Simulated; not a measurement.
Molecular dynamics on a 1×1×1 supercell (4 atoms) of BaCaSe₂ (ordering on rocksalt), relaxed with r2SCAN. Forces come from PBE: a Nosé-Hoover thermostat at fixed volume, 200 K, steps of 3 fs. Classical nuclei, no spin polarisation; a few dozen steps show the first response, not equilibrium. The structure comes from a prototype and may be hypothetical.

```yaml
crystal:
  lattice:
    - [2.2207756299, 1.2821654077, 7.2963255839]
    - [-2.2207756299, 1.2821654077, 7.2963255839]
    - [0.0, -2.5643308154, 7.2963255839]
  atoms:
    - { symbol: Ca, position: [1.0, 0.0, 0.0] }
    - { symbol: Ba, position: [0.5, 0.5, 0.5] }
    - { symbol: Se, position: [0.2587972488, 0.2587972488, 0.2587972488] }
    - { symbol: Se, position: [0.7412027512, 0.7412027512, 0.7412027512] }
kpoints:
  mp_grid: { grid: [4, 4, 4] }
hamiltonian:
  xc: pbe
scf:
  occupations: { method: fermi_dirac, width: 0.02 }
md:
  ensemble: nvt_nose_hoover
  temperature: 200
  timestep: 3.0
  n_steps: 20
  initial_velocities: maxwell_boltzmann
  seed: 2500
```

Run as `dft run input.yaml --threads 4 --pin off --max-ram 3686MiB --backend cpu --events-out ev --progress --plain --runs-dir out`. It took 47 s on 4 threads of Arm Neoverse V1 (shared host), load about 0.5 per core; peak host memory 0.54 GiB.

```tsv
step	t (fs)	T (K)	free energy F from step 0 (meV/atom)	kinetic energy (meV/atom)	largest force (eV/Å)
0	0	200	0.0	19.4	0.02
1	3	199	0.1	19.3	0.05
2	6	196	0.4	19.0	0.08
3	9	191	0.9	18.5	0.12
4	12	183	1.6	17.8	0.16
5	15	174	2.5	16.9	0.20
6	18	164	3.6	15.9	0.24
7	21	151	4.7	14.7	0.28
8	24	138	6.1	13.4	0.32
9	27	124	7.4	12.0	0.36
10	30	110	8.9	10.6	0.40
11	33	95	10.3	9.2	0.43
12	36	81	11.7	7.9	0.46
13	39	68	13.1	6.5	0.49
14	42	55	14.3	5.3	0.51
15	45	44	15.4	4.3	0.53
16	48	35	16.4	3.4	0.55
17	51	27	17.1	2.7	0.56
18	54	22	17.7	2.1	0.57
19	57	19	18.0	1.8	0.57
20	60	18	18.1	1.7	0.57
```

The temperature goes from 200 K to 18 K in 60 fs. The thermostat hasn't had time to restore it. The atoms start on their lattice sites with kinetic energy alone, so much of it first passes into potential energy. By the last step the atoms have moved 0.09 Å in the root mean square, the drift of the whole cell taken out, 0.13 Å at most.

Positions (Å) and forces (eV/Å) at step 20:
```
Ca   2.118   1.274   7.293     0.439   0.070   0.076
Ba  -0.036   0.015  10.918     0.173  -0.124   0.159
Se   0.119   0.044   5.680    -0.522  -0.196  -0.119
Se  -0.004  -0.067  16.256    -0.089   0.249  -0.116
```
